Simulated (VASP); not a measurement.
# HCl, molecular dynamics at constant energy: which settings are enough?

HCl, molecule in box, 2 atoms in the cell. PBE, molecular dynamics; PAW potentials Cl, H (PBE set). VASP 6.6.1.

Wanted: spread of the conserved energy within 0.5 meV/atom.

Ensemble: NVE; Starting temperature (K): 300; Hydrogen mass (amu): natural.

POSCAR:
```
HCl
1.0
   11.0000000000      0.0000000000      0.0000000000
    0.0000000000     10.0000000000      0.0000000000
    0.0000000000      0.0000000000     10.0000000000
Cl H
1 1
Direct
    0.5508181800      0.4842500000      0.5314800000
    0.4515454500      0.5199500000      0.4753200000
```

## Time step (fs)

| Time step (fs) | Spread of the conserved energy (meV/atom) |
|---|---|
| 3 | 1.34 |
| 2 | 0.60 |
| 1.5 | 0.37 |
| 1 | 0.18 |
| 0.75 | 0.11 |
| 0.5 | 0.05 |
| 0.25 (reference) | 0.02 |

## Question

The rows run from the loosest to the tightest. For each series: choose the loosest value from which every tighter one stays within the tolerance.

## Answer

- Time step (fs): 1.5

## All choices together

| Input | Spread of the conserved energy (meV/atom) | Time (s) |
|---|---|---|
| chosen settings | 0.37 | 58 |
| reference settings throughout | 0.02 | 193 |

The tolerance is met.

## The input

INCAR:
```
GGA = PE
PREC = Normal
ENCUT = 260
EDIFF = 1E-6
NELMIN = 4
NELM = 60
ALGO = Normal
LREAL = Auto
LASPH = T
ISMEAR = 0
SIGMA = 0.05
ISYM = 0
LWAVE = F
LCHARG = F
IBRION = 0
NSW = 27
POTIM = 1.5
TEBEG = 300
MDALGO = 1
ANDERSEN_PROB = 0.0
ISIF = 0
RANDOM_SEED = 733919 0 0
NCORE = 4
```

KPOINTS:
```
k-points
0
Gamma
  1 1 1
```

Commands:
```
cat potpaw_PBE.64/Cl/POTCAR potpaw_PBE.64/H/POTCAR > POTCAR
mpirun -np 4 vasp_gam > vasp.out
```

Limits: 40 fs of 2 atoms are too short for converged averages; so short a run can't show a slow drift of the energy.

The chosen input took VASP 6.6.1 58 s on 4 cores (Intel Xeon Platinum 8259CL @ 2.50GHz (Skylake/Cascade Lake)), a shared host.

## An input that fails: time step far too long

It ends without the result that was asked for.

Changes against the starting input:
```
- NSW = 80
- POTIM = 0.5
+ NSW = 20
+ POTIM = 5
```
